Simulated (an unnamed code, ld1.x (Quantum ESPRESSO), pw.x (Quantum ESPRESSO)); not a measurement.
# pw.x on bcc Al: one setting changed

Potential: norm-conserving Troullier–Martins (Kleinman–Bylander form), ld1.x (Quantum ESPRESSO) 7.5, PBE; core [Ne], reference 3s2 3p1; waves: 3s (bound): rc 1.90 bohr; 3p (bound): rc 2.60 bohr; 3d channel at -0.2 Ry: rc 2.65 bohr; local part: all-electron potential smoothed inside 1.60 bohr (lloc = -2); core correction: Bessel-smoothed model core, default radius (core density twice the valence density).

The reference run (k-mesh 14³, cutoffs 50/200 Ry, Fermi–Dirac 0.01 Ry, mixing_beta 0.4, conv_thr 1e-9, no spin) gives -0.57 GPa at 16.945 Å³/atom, where all-electron LAPW gives 0.07 GPa. This run, with its own iteration cap, changes k-mesh points per axis to 1, a wrong or extreme entry chosen on purpose.

```
&control
  calculation='scf', prefix='x', pseudo_dir='./', outdir='./tmp', tstress=.true., disk_io='none'
/
&system
  ibrav=0, nat=1, ntyp=1, ecutwfc=50, ecutrho=200, nbnd=8,
  occupations='smearing', smearing='fd', degauss=0.01
/
&electrons
  conv_thr=1e-09, mixing_beta=0.4, electron_maxstep=70
/
ATOMIC_SPECIES
Al 1.0 Al.UPF
CELL_PARAMETERS angstrom
  -1.61805716 1.61805716 1.61805716
  1.61805716 -1.61805716 1.61805716
  1.61805716 1.61805716 -1.61805716
ATOMIC_POSITIONS crystal
Al 0.0000 0.0000 0.0000
K_POINTS automatic
1 1 1 0 0 0
```

```bash
pw.x < Al.scf.in > Al.scf.out
```

Problem. How does the run end?

Solution. It converges in 7 iterations; the free energy moves by +3.77 eV/atom and the pressure by +3.82 GPa. The result is not a property of the crystal.

```
Message from routine setup:
     using ibrav=0 with symmetry is DISCOURAGED, use correct ibrav instead
     lattice parameter (alat)  =       5.2961  a.u.
     unit-cell volume          =     114.3505 (a.u.)^3
     number of electrons       =         3.00
     number of Kohn-Sham states=            8
     kinetic-energy cutoff     =      50.0000  Ry
     charge density cutoff     =     200.0000  Ry
     scf convergence threshold =      1.0E-09
     Exchange-correlation= PBE
     number of k points=     1  Fermi-Dirac smearing, width (Ry)=  0.0100
     iteration #  1     ecut=    50.00 Ry     beta= 0.40
     total energy              =      -9.09491830 Ry
     estimated scf accuracy    <       0.01291740 Ry
     iteration #  2     ecut=    50.00 Ry     beta= 0.40
     total energy              =      -9.09698994 Ry
     estimated scf accuracy    <       0.00478746 Ry
     iteration #  3     ecut=    50.00 Ry     beta= 0.40
     total energy              =      -9.09714072 Ry
     estimated scf accuracy    <       0.00001016 Ry
     iteration #  4     ecut=    50.00 Ry     beta= 0.40
     total energy              =      -9.09715567 Ry
     estimated scf accuracy    <       0.00000028 Ry
     iteration #  5     ecut=    50.00 Ry     beta= 0.40
     total energy              =      -9.09715571 Ry
     estimated scf accuracy    <          3.7E-09 Ry
     iteration #  6     ecut=    50.00 Ry     beta= 0.40
     total energy              =      -9.09715571 Ry
     estimated scf accuracy    <          1.0E-09 Ry
     iteration #  7     ecut=    50.00 Ry     beta= 0.40
     the Fermi energy is    20.4761 ev
!    total energy              =      -9.09715571 Ry
     estimated scf accuracy    <          2.0E-12 Ry
     smearing contrib. (-TS)   =      -0.02704773 Ry
     The total energy is F=E-TS. E is the sum of the following terms:
     one-electron contribution =       3.20001213 Ry
     hartree contribution      =       0.02578303 Ry
     xc contribution           =      -6.94003710 Ry
     ewald contribution        =      -5.35586604 Ry
     convergence has been achieved in   7 iterations
          total   stress  (Ry/bohr**3)                   (kbar)     P=       32.54
     Message from routine punch:
     Nothing written, as per user request (disk_io='none')
```

The run took about 1 s on one core of a shared host (Intel(R) Xeon(R) Platinum 8488C, 192 threads, 1488 GiB, load 61).
